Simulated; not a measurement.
Geometry optimisation: input, command and trajectory.

```yaml
crystal:
  lattice:
    - [-2.722011945, 2.722011945, 2.0955655127]
    - [2.722011945, -2.722011945, 2.0955655127]
    - [2.722011945, 2.722011945, -2.0955655127]
  atoms:
    - { symbol: Ga, position: [0.75, 0.75, 0.0] }
    - { symbol: Ga, position: [0.25, 0.25, 0.0] }
    - { symbol: H, position: [0.1585, 0.6585, 0.817] }
    - { symbol: H, position: [0.6585, 0.8415, 0.5] }
    - { symbol: H, position: [0.8415, 0.3415, 0.183] }
    - { symbol: H, position: [0.3415, 0.1585, 0.5] }
basis:
  ecutwfc: 420
kpoints:
  mp_grid: { grid: [6, 6, 6] }
hamiltonian:
  xc: pbe
scf:
  occupations: { method: gaussian, width: 0.1 }
  lower_state_search: "off"
output:
  forces: true
  stress: true
  eigenvalues: true
relax:
  adjacent_minimum: "off"
  f_tol: 0.04
  max_steps: 70
  cell: { stress_tol: 0.4 }
```

```bash
dft run input.yaml --threads 1 --pin off --max-ram 2560MiB --backend cpu --events-out ev --progress --plain --runs-dir out
```

The calculation used DFT PBE, scalar-relativistic, plane waves, PAW.

Of 12 frames 10 are shown, positions in Å and forces in eV/Å; the SCF threshold varies from step to step. Steps run on the plane waves of an earlier cell, with a Pulay correction in the pressure. The basis is chosen afresh for the last frame, the zero of the energies, and at times for earlier ones too; energy and pressure step there, also at an unchanged geometry. Here that happened at step 9 (-11 meV/atom, 1.4 GPa); the frames before carry an error of that size.

```xyz
6
Lattice="-2.7220 2.7220 2.0956 2.7220 -2.7220 2.0956 2.7220 2.7220 -2.0956" Properties=species:S:1:pos:R:3:forces:R:3 pbc="T T T" step=1 free_energy_over_end_meV_per_atom=423.61 pressure_GPa=4.79
Ga    0.0000    0.0000    3.1433    0.0000    0.0000    0.0000
Ga    0.0000    0.0000    1.0478    0.0000    0.0000    0.0000
H     3.5849    0.8629    0.0000    0.2454    0.2454    0.0000
H     1.8591    0.8629    2.0956   -0.2454    0.2454    0.0000
H    -0.8629    1.8591    2.0956   -0.2454   -0.2454    0.0000
H     0.8629    1.8591    0.0000    0.2454   -0.2454    0.0000
6
Lattice="-2.6350 2.6350 2.1977 2.6350 -2.6350 2.1977 2.6350 2.6350 -2.1977" Properties=species:S:1:pos:R:3:forces:R:3 pbc="T T T" step=2 free_energy_over_end_meV_per_atom=271.87 pressure_GPa=0.60
Ga    0.0000    0.0000    3.2966    0.0000    0.0000    0.0000
Ga    0.0000    0.0000    1.0989    0.0000    0.0000    0.0000
H     3.4963    0.8613    0.0000    0.2460    0.2460    0.0000
H     1.7736    0.8613    2.1977   -0.2460    0.2460    0.0000
H    -0.8613    1.7736    2.1977   -0.2460   -0.2460    0.0000
H     0.8613    1.7736    0.0000    0.2460   -0.2460    0.0000
6
Lattice="-2.5022 2.5022 2.2874 2.5022 -2.5022 2.2874 2.5022 2.5022 -2.2874" Properties=species:S:1:pos:R:3:forces:R:3 pbc="T T T" step=3 free_energy_over_end_meV_per_atom=151.32 pressure_GPa=1.26
Ga    0.0000    0.0000    3.4312    0.0000    0.0000    0.0000
Ga    0.0000    0.0000    1.1437    0.0000    0.0000    0.0000
H     3.3659    0.8637    0.0000    0.1477    0.1477    0.0000
H     1.6385    0.8637    2.2874   -0.1477    0.1477    0.0000
H    -0.8637    1.6385    2.2874   -0.1477   -0.1477    0.0000
H     0.8637    1.6385    0.0000    0.1477   -0.1477    0.0000
6
Lattice="-2.3182 2.3182 2.4929 2.3182 -2.3182 2.4929 2.3182 2.3182 -2.4929" Properties=species:S:1:pos:R:3:forces:R:3 pbc="T T T" step=5 free_energy_over_end_meV_per_atom=35.13 pressure_GPa=1.79
Ga    0.0000    0.0000    3.7394    0.0000    0.0000    0.0000
Ga    0.0000    0.0000    1.2465    0.0000    0.0000    0.0000
H     3.1715    0.8534    0.0000    0.0275    0.0275    0.0000
H     1.4648    0.8534    2.4929   -0.0275    0.0275    0.0000
H    -0.8534    1.4648    2.4929   -0.0275   -0.0275    0.0000
H     0.8534    1.4648    0.0000    0.0275   -0.0275    0.0000
6
Lattice="-2.2598 2.2598 2.5955 2.2598 -2.2598 2.5955 2.2598 2.2598 -2.5955" Properties=species:S:1:pos:R:3:forces:R:3 pbc="T T T" step=6 free_energy_over_end_meV_per_atom=15.74 pressure_GPa=0.43
Ga    0.0000    0.0000    3.8933    0.0000    0.0000    0.0000
Ga    0.0000    0.0000    1.2978    0.0000    0.0000    0.0000
H     3.1003    0.8405    0.0000    0.0037    0.0037    0.0000
H     1.4193    0.8405    2.5955   -0.0037    0.0037    0.0000
H    -0.8405    1.4193    2.5955   -0.0037   -0.0037    0.0000
H     0.8405    1.4193    0.0000    0.0037   -0.0037    0.0000
6
Lattice="-2.2287 2.2287 2.6367 2.2287 -2.2287 2.6367 2.2287 2.2287 -2.6367" Properties=species:S:1:pos:R:3:forces:R:3 pbc="T T T" step=7 free_energy_over_end_meV_per_atom=14.82 pressure_GPa=0.25
Ga    0.0000    0.0000    3.9551    0.0000    0.0000    0.0000
Ga    0.0000    0.0000    1.3184    0.0000    0.0000    0.0000
H     3.0550    0.8264    0.0000   -0.0166   -0.0166    0.0000
H     1.4023    0.8264    2.6367    0.0166   -0.0166    0.0000
H    -0.8264    1.4023    2.6367    0.0166    0.0166    0.0000
H     0.8264    1.4023    0.0000   -0.0166    0.0166    0.0000
6
Lattice="-2.2389 2.2389 2.6263 2.2389 -2.2389 2.6263 2.2389 2.2389 -2.6263" Properties=species:S:1:pos:R:3:forces:R:3 pbc="T T T" step=8 free_energy_over_end_meV_per_atom=14.54 pressure_GPa=0.12
Ga    0.0000    0.0000    3.9394    0.0000    0.0000    0.0000
Ga    0.0000    0.0000    1.3131    0.0000    0.0000    0.0000
H     3.0671    0.8282    0.0000   -0.0108   -0.0108    0.0000
H     1.4107    0.8282    2.6263    0.0108   -0.0108    0.0000
H    -0.8282    1.4107    2.6263    0.0108    0.0108    0.0000
H     0.8282    1.4107    0.0000   -0.0108    0.0108    0.0000
6
Lattice="-2.2272 2.2272 2.6665 2.2272 -2.2272 2.6665 2.2272 2.2272 -2.6665" Properties=species:S:1:pos:R:3:forces:R:3 pbc="T T T" step=10 free_energy_over_end_meV_per_atom=0.80 pressure_GPa=0.60
Ga    0.0000    0.0000    3.9998    0.0000    0.0000    0.0000
Ga    0.0000    0.0000    1.3333    0.0000    0.0000    0.0000
H     3.0420    0.8148    0.0000    0.0062    0.0062    0.0000
H     1.4124    0.8148    2.6665   -0.0062    0.0062    0.0000
H    -0.8148    1.4124    2.6665   -0.0062   -0.0062    0.0000
H     0.8148    1.4124    0.0000    0.0062   -0.0062    0.0000
6
Lattice="-2.2246 2.2246 2.6974 2.2246 -2.2246 2.6974 2.2246 2.2246 -2.6974" Properties=species:S:1:pos:R:3:forces:R:3 pbc="T T T" step=11 free_energy_over_end_meV_per_atom=0.14 pressure_GPa=-0.26
Ga    0.0000    0.0000    4.0461    0.0000    0.0000    0.0000
Ga    0.0000    0.0000    1.3487    0.0000    0.0000    0.0000
H     3.0463    0.8218    0.0000   -0.0037   -0.0037    0.0000
H     1.4028    0.8218    2.6974    0.0037   -0.0037    0.0000
H    -0.8218    1.4028    2.6974    0.0037    0.0037    0.0000
H     0.8218    1.4028    0.0000   -0.0037    0.0037    0.0000
6
Lattice="-2.2246 2.2246 2.6974 2.2246 -2.2246 2.6974 2.2246 2.2246 -2.6974" Properties=species:S:1:pos:R:3:forces:R:3 pbc="T T T" step=12 free_energy_over_end_meV_per_atom=0.00 pressure_GPa=-0.26
Ga    0.0000    0.0000    4.0461    0.0000    0.0000    0.0000
Ga    0.0000    0.0000    1.3487    0.0000    0.0000    0.0000
H     3.0463    0.8218    0.0000   -0.0036   -0.0036    0.0000
H     1.4028    0.8218    2.6974    0.0036   -0.0036    0.0000
H    -0.8218    1.4028    2.6974    0.0036    0.0036    0.0000
H     0.8218    1.4028    0.0000   -0.0036    0.0036    0.0000
```

The start puts this composition into another compound's structure type, which needn't suit it. At the end the space group is I4/mcm (tolerance 0.05 Å).

Time: 36 s on 1 thread of Arm Neoverse V1 (shared host), peak memory 0.34 GiB.

The k mesh is coarse.